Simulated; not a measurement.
Computed with an electronic-structure code, DFT PBE, scalar-relativistic, plane waves, PAW. Settings: cutoff 420 eV, Γ-centred meshes spaced at most about 0.3 Å⁻¹, and about 0.25 Å⁻¹ or finer for metals (2π included), Gaussian smearing. No spin polarisation.

All energies are static (0 K, no zero-point motion).

Two relaxed structures of SrB3Pd2:

1.

```
CELL_PARAMETERS angstrom
8.41603 0.00000 0.00000
0.00000 3.06955 0.00000
0.00000 0.00000 5.86427
ATOMIC_POSITIONS crystal
Sr 0.25000 0.00000 0.74191
Sr 0.75000 0.00000 0.25809
B 0.64287 0.00000 0.75741
B 0.14287 0.00000 0.24259
B 0.85713 0.00000 0.75741
B 0.35713 0.00000 0.24259
B 0.25000 0.50000 0.21219
B 0.75000 0.50000 0.78781
Pd 0.50000 0.50000 0.00000
Pd 0.00000 0.50000 0.50000
Pd 0.00000 0.50000 0.00000
Pd 0.50000 0.50000 0.50000
```

2.

```
CELL_PARAMETERS angstrom
4.85311 0.00000 0.00000
0.00000 3.04510 0.00000
-1.08811 0.00000 5.42988
ATOMIC_POSITIONS crystal
Sr 0.11190 0.50000 0.74821
B 0.67071 0.50000 0.05675
B 0.48438 0.00000 0.14767
B 0.64484 0.00000 0.89952
Pd 0.54784 0.50000 0.43512
Pd 0.04033 0.00000 0.21272
```

Question: Which would you expect to be lower, and how large is the difference?

Answer: Cell 1 is lower, by 33 meV/atom. Cell 1 has space group Pmma (No. 51), 12.6 Å³/atom and no gap on its mesh; cell 2 has space group Pm (No. 6), 13.4 Å³/atom and no gap. Counting B atoms around Pd and Sr (those within 1.25 times the shortest such distance or 1.15 times the sum of covalent radii; a plus sign parts nearer from farther groups; a slash parts the counts of unlike sites), cell 1 has Sr 10, Pd 4+2/6 and cell 2 has Sr 8, Pd 3/4+1. Cell 1 and cell 2 both hold B–B chains. The denser one is the lower, and pressure would at first widen the difference. In cell 1, Sr has 8 Pd at 2.97–3.01 Å, 10 B at 3.06–3.46 Å and 2 Sr at 3.07 Å; B on a site of symmetry m has 3 B at 1.79–1.80 Å, 4 Pd at 2.41–2.47 Å, 2 Sr at 3.06–3.07 Å, 2 B at 3.07 Å and 1 Sr at 3.31 Å; around Pd on its first site lie 6 B at 2.41–2.44 Å, 4 Pd at 2.93–3.07 Å and 4 Sr at 3.01 Å; 2 more sites not described. In cell 2, around Sr lie 8 B at 2.91–2.99 Å, 4 Pd at 2.94–3.07 Å, 2 Sr at 3.05 Å and 2 Pd at 3.29 Å; B on its first site has 2 B at 1.75 Å, 2 B at 1.89 Å, 3 Pd at 2.29–2.38 Å and 2 Sr at 2.91–2.99 Å; Pd on its first site has 3 B at 2.18–2.29 Å, 2 Sr at 2.94–2.99 Å, 2 B at 2.95 Å and 4 Pd at 2.95–3.05 Å; 3 more sites not described. Origin: cell 1, invented, then shaken at random and relaxed again; cell 2, invented.

Cells relaxed within their symmetry can be saddle points.
